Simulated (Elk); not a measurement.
A metal with nuclear charge 71.17 (Lu–Hf)

Fractional nuclear charges stand for the mean of neighbouring elements (the virtual-crystal approximation); no such atom exists.

Elk 11.2.3 (with local patches), all-electron APW+lo, PBEsol, scalar-relativistic bands, R·Kmax = 7.5, lmax = 8, energies extrapolated to zero smearing, Fermi–Dirac smearing of 0.054 eV, spheres of 2.60 bohr, meshes bcc 14×14×14, fcc 14×14×14, hcp 13×13×7; all structures at 28.05 Å³/atom, hcp at c/a = 1.62. For eight real non-magnetic metals such differences agreed with a second LAPW code within 2 meV/atom on the same meshes, but the meshes themselves leave up to 10 meV/atom. N(EF) comes from the interpolated density of states. The volume was set, not relaxed.

```
structure  E − E(bcc, no spin) (meV/atom)  N(EF), interpolated DOS (states/eV/atom)
      bcc                             0.0                                         ?
      fcc                               ?                                      1.49
      hcp                          -174.3                                      1.68
```

(1) Give the missing entry: row "bcc", column "N(EF), interpolated DOS (states/eV/atom)".

(2) Give the missing entry: row "fcc", column "E − E(bcc, no spin) (meV/atom)".

Results:

(1) 2.31.

(2) -135.1.

Timing: 3 timed runs behind this took 32 to 68 s of wall time each, on one thread of Arm Neoverse N1. Launch command: `OMP_NUM_THREADS=1 elk`. The hosts were shared with other jobs, which can slow a run.
